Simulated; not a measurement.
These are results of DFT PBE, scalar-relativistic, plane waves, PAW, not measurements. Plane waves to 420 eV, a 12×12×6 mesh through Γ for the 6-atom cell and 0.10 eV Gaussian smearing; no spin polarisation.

Formation energies are uncorrected and refer to the elements' standard structures at the same level (N₂ as a molecule).

Question: Give a relaxed trial structure of a trigonal metal with formula ZrTi₂N₃, with a formation energy near −1.68 eV/atom and a density near 6.07 g/cm³, in a cell of 6 atoms.

Answer: ZrTi₂N₃, space group P-3m1 (No. 164). Around Zr lie 6 N at 2.26 Å, 6 Zr at 3.09 Å and 6 Ti at 3.14 Å; around Ti lie 6 N at 2.15 Å, 9 Ti at 2.99–3.09 Å and 3 Zr at 3.14 Å; around N on a site of symmetry 3m lie 3 Ti at 2.15 Å and 3 Zr at 2.26 Å; N on a site of symmetry -3m is surrounded by 6 Ti at 2.15 Å.

```cif
data_structure
_symmetry_space_group_name_H-M 'P-3m1'
_symmetry_Int_Tables_number 164
_cell_length_a 3.0916
_cell_length_b 3.0916
_cell_length_c 7.5635
_cell_angle_alpha 90.000
_cell_angle_beta 90.000
_cell_angle_gamma 120.000
_cell_volume 62.61
loop_
_atom_site_label
_atom_site_type_symbol
_atom_site_symmetry_multiplicity
_atom_site_Wyckoff_symbol
_atom_site_fract_x
_atom_site_fract_y
_atom_site_fract_z
_atom_site_occupancy
Zr1 Zr 1 a 0.00000 0.00000 0.00000 1
Ti1 Ti 2 d 0.33333 0.66667 0.65861 1
N1 N 2 d 0.66667 0.33333 0.81716 1
N2 N 1 b 0.00000 0.00000 0.50000 1
```

| Item | Value |
| --- | --- |
| Volume per atom | 10.43 Å³ |
| Density | 6.07 g/cm³ |
| Formation energy | −1.68 eV/atom |
| Gap on the 12×12×6 mesh of the 6-atom cell | 0 eV (a metal) |

It was reached by relaxing an invented guess, and it needn't be the stable form of this composition. Other answers may fit too; this one was computed.

A later test with randomly moved atoms came back to the same energy, though modes that don't fit the test's cell weren't probed.

Wall-clock times with 6 atoms in the input, where recorded: PBE single point, 8.5 s; PBE cell relaxation (2 runs), 52 to 90 s each. They ran on one thread of Intel Xeon Platinum 8375C (Ice Lake). Launch command: `dft run input.yaml --threads 1 --pin off --max-ram 2560MiB --backend cpu --events-out ev --progress --plain --runs-dir out`. This isn't a like-for-like benchmark. The hosts were shared with other jobs. The program was a development build.
